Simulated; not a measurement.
## Sn started on an In site next to Sn started on an In site in zincblende InP, 64 atoms, charge 0

All numbers come from an electronic-structure code (PAW, plane waves, no spin–orbit coupling) at the single k point (¼, ¼, ¼) without its symmetry partners. The atoms were relaxed with PBEsol in a fixed cell; other functionals are single points on those atoms unless said otherwise. The valence top and gap of the host come from its small cell on a dense mesh, with the band extrema sought between the mesh points, lined up by the mean potential, PBEsol gap 0.57 eV, r²SCAN gap 1.11 eV.

Cell: a = 11.756 Å, b = 11.756 Å, c = 11.756 Å, α = 90.00°, β = 90.00°, γ = 90.00°.

Nearest atoms after relaxation, from the placed atom (for vacancies from the middle of the vacant sites): P at 2.58 Å, P at 2.59 Å, P at 2.62 Å, P at 2.63 Å.

Chemical potentials μ are those of reference phases of the elements at zero temperature by the same functional (the usual solids, diamond for C, grey Sn, and the molecules H2, N2, O2, F2, Cl2, Br2 and S8).

```
functional  E(defect) − E(host) − Σ nμ + q·E_VBM (eV)  monopole (eV)  alignment (eV)  formation energy at E_F = VBM (eV)  moment (μB)             wall time, shared host
    PBEsol                                       2.16           0.00            0.00                                2.16  0 (no spin)  11 s on NVIDIA GB300 (relaxation)
```

Question: Estimate the formation energy and moment that r²SCAN gives on these atoms.

Answer: 3.15 eV at E_F = VBM, moment 0 (no spin).

r²SCAN one-electron levels near the gap (the ten most localised at most), from the host's valence top:

```csv
level (eV),spin,filling,atoms sharing it,element of the atom with most weight
-0.23,both,2.00,46.8,spread
-0.23,both,2.00,47.0,spread
```

The runs had no spin polarisation though PBEsol leaves holes or close levels at the Fermi level; a state of higher spin may be lower.

All elements are taken at their own reference at once; growth conditions shift these energies, within the limits that competing phases set.

One k point and a cell of this size can leave errors of several tenths of an eV in such numbers.
